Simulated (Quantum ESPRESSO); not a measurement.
Crystal: TePd.

```
Pd Te
1.0
     4.03477    0.00000    0.00000
    -2.01739    3.49422    0.00000
     0.00000    0.00000    3.93774
Pd Te
1 1
Direct
  0.00000 0.00000 0.00000
  0.66667 0.33333 0.50000
```

Measurements of this composition are mostly on another form, of space group No. 194.

* Program: Quantum ESPRESSO 7.5
* Task: phonons
* Functional: PBEsol
* Potentials or basis: GBRV 1.5 PBEsol
* Cutoff: 612 eV
* Density cutoff: 4898 eV
* k mesh: 6 × 6 × 5
* Occupations: cold, width 0.2 eV
* Spin: no spin polarisation
* Target pressure: 5 GPa
* Mixing beta: 0.5
* Most SCF iterations: 120
* SCF threshold: 4e-10 Ry

The cell and the atoms were relaxed first at 5 GPa, to 20.67 Å³/atom (a = 3.683 Å, b = 3.683 Å, c = 3.518 Å, α = 90.00°, β = 90.00°, γ = 120.00°), and the response was taken there.

```cif
data_structure
_symmetry_space_group_name_H-M 'P 1'
_symmetry_Int_Tables_number 1
_cell_length_a 3.6834
_cell_length_b 3.6834
_cell_length_c 3.5180
_cell_angle_alpha 90.000
_cell_angle_beta 90.000
_cell_angle_gamma 120.000
_cell_volume 41.34
loop_
_atom_site_label
_atom_site_type_symbol
_atom_site_fract_x
_atom_site_fract_y
_atom_site_fract_z
_atom_site_occupancy
Pd1 Pd 0.00000 0.00000 0.00000 1
Te1 Te 0.66667 0.33333 0.50000 1
```

Q: What is the highest optical frequency at the zone centre?

A: 144 cm⁻¹, a mode of symmetry A''2 (IR).

Optical modes at Γ, degenerate ones joined:
| cm⁻¹ | components | symmetry | active in |
| --- | --- | --- | --- |
| 116 | 2 | E' | IR and Raman |
| 144 | 1 | A''2 | IR |

Caveat: the k mesh is coarse; the mesh is thin for the phonons of a metal; the volume moved by over 15 % at a fixed basis, so the end points are rough; the cell is more than 3 GPa from zero pressure, which shifts response properties.

The PBEsol phonon run behind this took 4.6 min (wall time) on one thread of AMD EPYC 7R43 (Zen 3). The host was shared with other jobs.
